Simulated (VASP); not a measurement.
# NbP: elastic tensor

NbP, I4_1md (no. 109), 4 atoms in the cell. PBE, elastic tensor by finite differences; PAW potentials Nb_sv, P (PBE set).

Geometry: relaxed with this functional.

## Input

INCAR:
```
SYSTEM = NbP
PREC = Accurate
ENCUT = 300
EDIFF = 1E-7
ISMEAR = 1
SIGMA = 0.2
LREAL = .FALSE.
LASPH = .TRUE.
ALGO = Normal
NELM = 120
LWAVE = .FALSE.
LCHARG = .FALSE.
GGA = PE
IBRION = 6
NFREE = 2
POTIM = 0.015
NSW = 1
ISIF = 3
KPAR = 4
```

KPOINTS:
```
Automatic mesh
0
Gamma
  10 10 10
  0 0 0
```

POSCAR:
```
NbP
1.0
   -1.6725820892      1.6725820892      5.7079294031
    1.6725820892     -1.6725820892      5.7079294031
    1.6725820892      1.6725820892     -5.7079294031
Nb P
2 2
Direct
    0.2500447305      0.7500447305      0.5000000000
    0.5000447305      0.5000447305      0.0000000000
    0.8325838395      0.3325838395      0.5000000000
    0.0825838395      0.0825838395      0.0000000000
```

Commands:
```
cat potpaw_PBE.64/Nb_sv/POTCAR potpaw_PBE.64/P/POTCAR > POTCAR
mpirun -np 4 vasp_std > vasp.out
```

## Result

- Bulk modulus (GPa): 192.7
- Shear modulus (GPa): 111.0
- Lowest eigenvalue of the elastic tensor (GPa): 106.0
- Young's modulus (GPa): 279.4
- Poisson's ratio: 0.258

Elastic tensor (GPa):

|  | xx | yy | zz | yz | xz | xy |
|---|---|---|---|---|---|---|
| xx | 333.9 | 154.4 | 125.5 | 0.0 | 0.0 | 0.0 |
| yy | 154.4 | 333.9 | 125.5 | -0.0 | 0.0 | 0.0 |
| zz | 125.5 | 125.5 | 271.6 | -0.0 | -0.0 | 0.0 |
| yz | 0.0 | -0.0 | -0.0 | 106.0 | -0.0 | 0.0 |
| xz | 0.0 | 0.0 | -0.0 | -0.0 | 106.0 | 0.0 |
| xy | 0.0 | 0.0 | 0.0 | 0.0 | 0.0 | 187.1 |

Limits: the smearing width of 0.2 eV wasn't varied; the cell was relaxed beforehand at a higher cutoff and on a dense mesh; whether these settings would do for relaxing it wasn't tried.

VASP 6.6.1 took 1300 s on 4 cores (Intel Xeon Platinum 8375C @ 2.90GHz (Ice Lake)), a shared host.
